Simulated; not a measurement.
# Relaxation of Zn3Sb2, part 2 of 2

Aim: in Zn3Sb2, a borrowed structure type, volume estimated, relax cell and atoms, then read levels, charges and fields where it ends.

DFT, LDA, no spin polarisation, plane waves, PAW. Relaxing cell and atoms. Earlier steps stand in the parts before.

**6. Real-space fields**

Maps in the plane spanned by a and c at height 0.317 along b (axes of the input's cell), one cell: a runs left to right (12 points from zero), c bottom to top (22 points), 90° apart. These are the smooth PAW fields, not the true ones near the nuclei.

Valence density. Ten steps from '0' (0.04 e/Å³) to '9' (43.60 e/Å³), finer at the low end (step k begins (100^(k/10) - 1)/99 of the way up):
```
000000001000
000001122110
000001245321
000001477631
000001478631
000001356421
000001122210
000000111100
000000001000
000000011100
000000123210
000001267520
000001389620
000001267420
000000123210
000000011000
000000000000
000000000000
000000000000
000000000000
000000000000
000000000000
```

ELF. Ten even steps from '0' (0.00) to '9' (0.53):
```
543458999997
644589877789
843598621479
843697300057
843686200047
843586410267
743587655568
544468877788
433456777776
433344444444
333343321333
433333200033
444443100023
555553200034
777764422345
888875444446
899986444456
899975322236
688763100124
555542100013
444443211223
433344567654
```

Atoms within 0.2 Å of the plane, in fractions of a and c: Zn at (0.65, 0.41), Sb at (0.67, 0.79).

Scans along the contacts give these minima of the density:

| contact | length (Å) | minimum at (fraction) | density (e/Å³) | ELF |
| --- | --- | --- | --- | --- |
| Zn1–Zn2 | 2.653 | 0.50 | 0.245 | 0.31 |
| Zn2–Sb4 | 2.696 | 0.45 | 0.309 | 0.35 |

```
fraction  Zn1–Zn2  Zn2–Sb4
     0.2     3.28     3.05
     0.3    0.737     0.71
     0.4    0.317    0.342
     0.5    0.245    0.321
     0.6    0.317    0.472
     0.7    0.737     1.07
     0.8     3.28     4.46
```

(Smooth valence density in e/Å³ at fractions of each contact.)

**7. What came out**

What follows sums up all 2 parts.

| quantity | value |
| --- | --- |
| moves | 11 |
| energy gained | 213.0 meV/atom |
| largest move | 0.27 Å (Zn1) |
| space group (0.01 Å), before / after | P1 / C2/m |
| cell | a = 3.902 Å, b = 4.193 Å, c = 7.134 Å, α = 90.46°, β = 89.98°, γ = 117.72° |
| volume | 20.66 Å³/atom (-21.7 %) |
| pressure at the end | -0.01 GPa |
| formation energy (elements from separate runs) | 0.09 eV/atom |
| character | metal |
| density of states, mean within 0.25 eV of the Fermi level | 1.6 per eV per cell |

What this shows: The volume shrank by 21.7 %, and the largest move of an atom is 0.27 Å apart from the change of the cell; the energy fell by 213.0 meV per atom. The shape changed more than that tells: the edges moved by -15, -9, -2 %. Within 0.01 Å the space group went from P1 to C2/m. Bands cross the Fermi level: a metal; within 0.25 eV of the Fermi level the density of states averages 1.6 per eV per cell, mostly Sb p (54 %) and Zn s (25 %). Set against separate runs on the elements (Zn hcp, Sb A7 rhombohedral), it forms at 0.09 eV per atom, so at this geometry it is not bound against them.

Keep in mind: the k mesh is coarse for a cell without a gap.

Cost: the run behind this (5 atoms in its input) took 3.8 min on 2 threads of Arm Neoverse V1. The command was `dft run input.yaml --threads 2 --pin off --max-ram 3584MiB --backend cpu --events-out ev --progress --plain --runs-dir out`. The host was shared, so the time is rough. The program was a development build.
